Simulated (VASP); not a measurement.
Wanted: the native input for a VASP 6.6.1 run.

```
Task                   : relaxation of cell and atoms
Functional             : PBE
Potentials or basis    : VASP PAW PBE potentials, release 64 (Be, Te)
Cutoff                 : 520 eV
k mesh                 : 5 × 5 × 4
Occupations            : gaussian, width 0.15 eV
Spin                   : no spin polarisation
Further INCAR settings : PREC = Normal; ALGO = Fast; EDIFF = 0.0001; IBRION = 2; EDIFFG = -0.08; NSW = 24; ISIF = 3
```

The structure of BeTe lies in POSCAR:

```
BeTe
1.0
    3.5108968000      0.0000000000      0.0000000000
   -1.7554484000      3.0405258200      0.0000000000
    0.0000000000      0.0000000000      3.6032658100
Be Te
1 1
Direct
    0.0000000000      0.0000000000      0.5000000000
    0.6666666700      0.3333333300      0.0000000000
```

The cell was built by a generator and needn't be a form met in nature.

These files were run (other wordings do the same):

INCAR

```
SYSTEM = BeTe
PREC = Normal
ENCUT = 520
EDIFF = 1E-4
ISMEAR = 0
SIGMA = 0.15
LREAL = .False.
LASPH = .True.
NELM = 60
ALGO = Fast
ISIF = 3
LWAVE = .False.
LCHARG = .False.
GGA = PE
IBRION = 2
NSW = 24
EDIFFG = -0.08
```

KPOINTS

```
Automatic mesh
0
Gamma
  5 5 4
  0 0 0
```

Potentials or basis: VASP PAW PBE potentials, release 64 (Be, Te).

Run with:

```sh
$ cat potpaw_PBE.64/Be/POTCAR potpaw_PBE.64/Te/POTCAR > POTCAR
$ mpirun -np 1 vasp_std > vasp.out
```

It gave:

```json
{
 "Relaxed volume": "20.51 Å³/atom",
 "Relaxed cell": "a = 3.814 Å, b = 3.814 Å, c = 3.255 Å, α = 90.00°, β = 90.00°, γ = 120.00°",
 "Space group after relaxing (to 0.05 Å)": "P-6m2 (No. 187)",
 "Energy gained by relaxing": "130.5 meV/atom",
 "Ionic steps": "6",
 "Pressure after relaxing": "-0.5 GPa",
 "Band gap on the k mesh": "none (metal or under the smearing width)"
}
```

Caveat: the k mesh is coarse (spacing up to 0.44 Å⁻¹), so the values aren't converged.

It took 6.5 s on 1 thread of Intel(R) Xeon(R) 6975P-C (Granite Rapids) (shared host), peak memory 0.12 GiB.
